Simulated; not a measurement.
Theory: DFT PBE, scalar-relativistic, plane waves, PAW. All cells share a 420 eV cutoff and Γ-centred k meshes spaced at most about 0.3 Å⁻¹ (about 0.25 or finer for metals, 2π included). No spin polarisation in the final relaxations.

Temperature and zero-point effects are left out.

Compare these two cells of In₂Se₃, each relaxed at this level.

A. Space group Pmmm (No. 47), orthorhombic, a = 2.847 Å, b = 5.936 Å, c = 8.318 Å. In on its first site has 2 Se at 2.73 Å and 4 In at 2.85–2.97 Å; In on its second site has 4 In at 2.85–2.97 Å; around Se on a site of symmetry mm2 lie 1 In at 2.73 Å, 3 Se at 2.85–2.86 Å and 2 Se at 3.29 Å; around Se on a site of symmetry mmm lie 2 Se at 2.85 Å and 4 Se at 3.29 Å.

B. Space group Pm-3m (No. 221), cubic, a = 5.357 Å. In on its first site is surrounded by 6 Se at 2.68 Å; around In on its second site lie 12 Se at 3.79 Å (long against covalent radii, as for large ions); Se has 2 In at 2.68 Å, 4 In at 3.79 Å and 8 Se at 3.79 Å.

Question: Which form is favoured at zero pressure, and by what margin per atom?

Answer: B is lower, by 175 meV/atom. A has space group Pmmm (No. 47), 28.1 Å³/atom and no gap on its mesh; B has space group Pm-3m (No. 221), 30.8 Å³/atom and no gap. Counting Se atoms around In (those within 1.25 times the shortest such distance or 1.15 times the sum of covalent radii, 1.27 where that leaves under three; a plus sign parts nearer from farther groups; the shortest distance is added where it exceeds 1.18 times the sum of covalent radii; a slash parts the counts of unlike sites), A has In 2/6+12 from 4.0 Å and B has In 6/12 from 3.8 Å. The lower one is the more open, so pressure narrows the difference. Even the lower one lies +0.11 eV/atom against the reference forms of the elements (uncorrected), so neither is stable at this level. Both come from invented guesses. A third cell relaxed alike, in P6/mmm, lies 27 meV/atom below the lower of the two. The part of the Crystallography Open Database at hand lists In2Se3 in space groups No. 160, 166, 169; no cell shown has one of them.

A magnetic state wasn't ruled out in cells without spin, among them Pmmm, Pm-3m. Cells relaxed within their symmetry can be saddle points.

The 175 meV/atom preference for the cubic cell fits a simple bonding picture. In it, indium and selenium meet mainly as unlike neighbours, with a compact InSe₆ octahedron that makes use of their electronegativity difference. The orthorhombic cell instead spends much of its bonding on In–In contacts and stretched Se–Se contacts, giving up polar In–Se bonding.

The cubic form is still a poor host: its second indium sits in a perovskite-like cage far too large for In³⁺. That indium probably keeps much of its 5s density, leaving the Se 4p band short of electrons, which would explain a metallic result at a composition that balances as In³⁺ and Se²⁻.

Known In₂Se₃ phases are semiconductors and stable against the elements. The disagreement most likely comes from the trial structures rather than the functional. Even the P6/mmm cell remains above the elements, so the ordering ranks unfavourable arrangements and says little about the compound's real polymorphs.

Timing: 3 of the runs behind this (PBE cell relaxation; inputs of 5 atoms) took 19 s to 3.7 min of wall time each, on one thread of AMD EPYC 7R13 (Zen 3). Launch command: `dft run input.yaml --threads 1 --pin off --max-ram 2560MiB --backend cpu --events-out ev --progress --plain --runs-dir out`. The machines were shared, and the program was a development build.
